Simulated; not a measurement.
## Polymorphs of Ti3N2O

The calculation used DFT PBE, scalar-relativistic, plane waves, PAW. Settings: cutoff 420 eV, Γ-centred meshes spaced at most about 0.3 Å⁻¹, and about 0.25 Å⁻¹ or finer for metals (2π included), Gaussian smearing. Spin is collinear in cells that carry moments; the others ran without spin or lost their moments.

The zero of energy is the elements' standard structures at the same level (N₂, O₂ as molecules); no fitted shifts are applied.

All energies are static (0 K, no zero-point motion). Larger cells and other orderings weren't all tried, so the list isn't exhaustive. The k mesh leaves some 4 meV/atom of noise in the energy of each metallic cell. The magnetic state reached may not be the lowest.

Invented guesses were relaxed alike, and ends that match in structure, energy and magnetic state were merged. ΔE counts from the first row. Coordination counts N or O atoms around Ti (for each partner element, those within 1.25 times its shortest distance or 1.15 times the sum of covalent radii, where it is the nearest in units of that sum or under 1.3). The ends were matched against large subsets of the Crystallography Open Database and the Materials Project, so a missing match doesn't prove that a structure is unreported.

| # | reached from | type and space group | atoms | Å³/atom | coordination | ΔE (meV/atom) | gap on mesh (eV) | moments | in databases | checks |
| --- | --- | --- | --- | --- | --- | --- | --- | --- | --- | --- |
| 1 | N and O ordered on rock salt sites | P-3m1 (No. 164) | 6 | 9.7 | Ti 6 | 0 | 0.00 | none | no match | no imaginary mode at Γ (other wave vectors untested) |
| 2 | N and O ordered on tungsten carbide sites | P-62m (No. 189) | 6 | 9.8 | Ti 6 | 173 | 0.00 | parallel, 0.3 μB | no match | - |
| 3 | N and O ordered on tungsten carbide sites | R32 (No. 155) | 6 | 9.8 | Ti 6 | 177 | 0.00 | parallel, 0.3 μB | no match | - |
| 4 | N and O ordered on tungsten carbide sites | P-6m2 (No. 187) | 6 | 9.9 | Ti 6 | 181 | 0.00 | parallel, 0.3 μB | no match | - |

The lowest: Space group P-3m1 (No. 164), trigonal, a = 3.004 Å, c = 7.455 Å. Around Ti on a site of symmetry 3m lie 3 N at 2.07 Å and 3 O at 2.20 Å; Ti on a site of symmetry -3m has 6 N at 2.13 Å; N is surrounded by 6 Ti at 2.07–2.13 Å; O has 6 Ti at 2.20 Å. Its energy over the elements is −1.95 eV/atom. Whether it is stable depends on the other phases of the system, which aren't compared here. An observed structure of this formula, if there is one, may be missing.

```
Ti N O
1.0
     3.00427    0.00000    0.00000
    -1.50213    2.60177    0.00000
     0.00000    0.00000    7.45524
Ti N O
3 2 1
Direct
  0.66667 0.33333 0.81930
  0.00000 0.00000 0.50000
  0.33333 0.66667 0.18070
  0.33333 0.66667 0.66678
  0.66667 0.33333 0.33322
  0.00000 0.00000 0.00000
```

The second: Space group P-62m (No. 189), hexagonal, a = 4.999 Å, c = 2.730 Å. Ti has 4 N at 2.14 Å, 2 O at 2.18 Å and 8 Ti at 2.73–2.96 Å; N is surrounded by 6 Ti at 2.14 Å; O has 6 Ti at 2.18 Å. Counting N or O atoms around Ti, the first and the second both have Ti 6. Cells relaxed within their symmetry can be saddle points.

Space group P-62m (No. 189). a = 4.999 Å, b = 4.999 Å, c = 2.730 Å, α = 90.00°, β = 90.00°, γ = 120.00°
```json
{"atom": "Ti", "site": "3f", "symmetry": "m2m", "x": "0.3413", "y": "0.3413", "z": "0.0000"}
{"atom": "N", "site": "2d", "symmetry": "-6..", "x": "0.6667", "y": "0.3333", "z": "0.5000"}
{"atom": "O", "site": "1b", "symmetry": "-62m", "x": "0.0000", "y": "0.0000", "z": "0.5000"}
```

Some types were kept out of the candidates beforehand, so the set may lack a known form.
